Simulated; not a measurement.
# How far is this AlAs from the hull?

Computed with an electronic-structure code, DFT PBE, scalar-relativistic, plane waves, PAW. All cells share a 420 eV cutoff and Γ-centred k meshes spaced at most about 0.3 Å⁻¹ (2π included). No spin polarisation.

Formation energies are uncorrected and refer to the elements' standard structures at the same level.

Temperature and zero-point effects are left out. The reference form of As is held partly by dispersion forces, which this level lacks.

The competitors are the elements and 1 reference phase of this chemical system (from databases or known types: AlAs), relaxed at the same level; other known phases may be missing.

The candidate was reached from: 4-connected net, two elements alternating.

```
Al As
1.0
     0.00000    5.36319    5.36319
     5.36319    0.00000    5.36319
     5.36319    5.36319    0.00000
Al As
5 5
Direct
  0.75000 0.75000 0.75000
  0.11291 0.11291 0.66128
  0.66128 0.11291 0.11291
  0.11291 0.11291 0.11291
  0.11291 0.66128 0.11291
  0.87982 0.36054 0.87982
  0.36054 0.87982 0.87982
  0.87982 0.87982 0.87982
  0.87982 0.87982 0.36054
  0.25000 0.25000 0.25000
```

Q: Is it stable, and against what?

A: Not the lowest form: another structure of the same formula lies lower. Its formation energy is -0.277 eV/atom. The lowest competing phase at this composition is this:

```
phase      space group  source  share of atoms  ΔE_f (eV/atom)
 AlAs  F-43m (No. 216)     COD          1.0000          -0.487
```

The candidate lies 0.21 eV/atom above this phase. The candidate matches no cell in the subsets of the Crystallography Open Database and the Materials Project at hand. The margin is far too high for a likely synthesis.
